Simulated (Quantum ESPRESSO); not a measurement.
Here is a Quantum ESPRESSO 7.5 calculation.

The input pw.in:

```
&CONTROL
  calculation = 'scf'
  prefix = 'pwscf'
  outdir = './tmp'
  pseudo_dir = './pseudo'
  tprnfor = .true.
  disk_io = 'nowf'
/
&SYSTEM
  ibrav = 0
  nat = 2
  ntyp = 2
  ecutwfc = 55
  ecutrho = 440
  nbnd = 21
  input_dft = 'pbesol'
  occupations = 'smearing'
  smearing = 'gaussian'
  degauss = 0.00367493
  nspin = 2
  starting_magnetization(1) = 0.4118
  starting_magnetization(2) = 0
  nosym = .true.
/
&ELECTRONS
  conv_thr = 8d-08
  electron_maxstep = 120
  mixing_beta = 0.3
  mixing_ndim = 12
  startingpot = 'file'
  mixing_fixed_ns = 8
/
ATOMIC_SPECIES
Eu   151.9640 Eu.paw.z_17.atompaw.wentzcovitch.v1.2.upf
S     32.0600 s_pbe_v1.4.uspp.F.UPF
CELL_PARAMETERS angstrom
   3.6191093100    0.0000000000    0.0000000000
   0.0000000000    3.6191093100    0.0000000000
   0.0000000000    0.0000000000    3.6191093100
ATOMIC_POSITIONS crystal
Eu     0.0000000000    0.0000000000    0.0000000000
S      0.5000000000    0.5000000000    0.5000000000
K_POINTS automatic
3 3 3 0 0 0
HUBBARD {ortho-atomic}
U Eu-4f 7.0
```

The input start.in:

```
&CONTROL
  calculation = 'scf'
  prefix = 'pwscf'
  outdir = './tmp'
  pseudo_dir = './pseudo'
  disk_io = 'nowf'
/
&SYSTEM
  ibrav = 0
  nat = 2
  ntyp = 2
  ecutwfc = 55
  ecutrho = 440
  nbnd = 21
  input_dft = 'pbesol'
  occupations = 'smearing'
  smearing = 'gaussian'
  degauss = 0.00367493
  nspin = 2
  starting_magnetization(1) = 0.4118
  starting_magnetization(2) = 0
  nosym = .true.
/
&ELECTRONS
  conv_thr = 8d-08
  electron_maxstep = 1
  mixing_beta = 0.3
  mixing_ndim = 12
  scf_must_converge = .false.
/
ATOMIC_SPECIES
Eu   151.9640 Eu.paw.z_17.atompaw.wentzcovitch.v1.2.upf
S     32.0600 s_pbe_v1.4.uspp.F.UPF
CELL_PARAMETERS angstrom
   3.6191093100    0.0000000000    0.0000000000
   0.0000000000    3.6191093100    0.0000000000
   0.0000000000    0.0000000000    3.6191093100
ATOMIC_POSITIONS crystal
Eu     0.0000000000    0.0000000000    0.0000000000
S      0.5000000000    0.5000000000    0.5000000000
K_POINTS automatic
3 3 3 0 0 0
HUBBARD {ortho-atomic}
U Eu-4f 7.0
```

occup.txt

```
 1.0000  0.0000  0.0000  0.0000  0.0000  0.0000  0.0000
 0.0000  1.0000  0.0000  0.0000  0.0000  0.0000  0.0000
 0.0000  0.0000  1.0000  0.0000  0.0000  0.0000  0.0000
 0.0000  0.0000  0.0000  1.0000  0.0000  0.0000  0.0000
 0.0000  0.0000  0.0000  0.0000  1.0000  0.0000  0.0000
 0.0000  0.0000  0.0000  0.0000  0.0000  1.0000  0.0000
 0.0000  0.0000  0.0000  0.0000  0.0000  0.0000  1.0000
 0.0000  0.0000  0.0000  0.0000  0.0000  0.0000  0.0000
 0.0000  0.0000  0.0000  0.0000  0.0000  0.0000  0.0000
 0.0000  0.0000  0.0000  0.0000  0.0000  0.0000  0.0000
 0.0000  0.0000  0.0000  0.0000  0.0000  0.0000  0.0000
 0.0000  0.0000  0.0000  0.0000  0.0000  0.0000  0.0000
 0.0000  0.0000  0.0000  0.0000  0.0000  0.0000  0.0000
 0.0000  0.0000  0.0000  0.0000  0.0000  0.0000  0.0000
 0.0000  0.0000  0.0000  0.0000  0.0000  0.0000  0.0000
 0.0000  0.0000  0.0000  0.0000  0.0000  0.0000  0.0000
 0.0000  0.0000  0.0000  0.0000  0.0000  0.0000  0.0000
 0.0000  0.0000  0.0000  0.0000  0.0000  0.0000  0.0000
 0.0000  0.0000  0.0000  0.0000  0.0000  0.0000  0.0000
 0.0000  0.0000  0.0000  0.0000  0.0000  0.0000  0.0000
 0.0000  0.0000  0.0000  0.0000  0.0000  0.0000  0.0000
 0.0000  0.0000  0.0000  0.0000  0.0000  0.0000  0.0000
 0.0000  0.0000  0.0000  0.0000  0.0000  0.0000  0.0000
 0.0000  0.0000  0.0000  0.0000  0.0000  0.0000  0.0000
 0.0000  0.0000  0.0000  0.0000  0.0000  0.0000  0.0000
 0.0000  0.0000  0.0000  0.0000  0.0000  0.0000  0.0000
 0.0000  0.0000  0.0000  0.0000  0.0000  0.0000  0.0000
 0.0000  0.0000  0.0000  0.0000  0.0000  0.0000  0.0000
```

Potentials or basis: SSSP 1.3 efficiency PBE.

Command:

```console
$ OMP_NUM_THREADS=1 pw.x -in start.in > start.out
$ cp occup.txt tmp/pwscf.save/occup.txt
$ OMP_NUM_THREADS=1 pw.x -in pw.in > pw.out
```

(1) What does it give for the absolute moment?

(2) Predict the band gap on the k mesh.

(3) What does it give for the site moments?

Answers

(1) 7.13 μB per cell.

(2) 0.52 eV, direct.

(3) Eu +6.90; S -0.06 μB.

Caveat: the k mesh is coarse (spacing up to 0.58 Å⁻¹), so the values aren't converged; spin-orbit coupling is left out, which moves the levels of the heavy elements; a cell with one magnetic atom can't hold antiferromagnetic order, which such compounds often take.

The PBEsol+U single point behind this (2 atoms in its input) took 2.4 min (wall time) on one thread of Arm Neoverse V2. The host was shared with other jobs, which can slow a run.
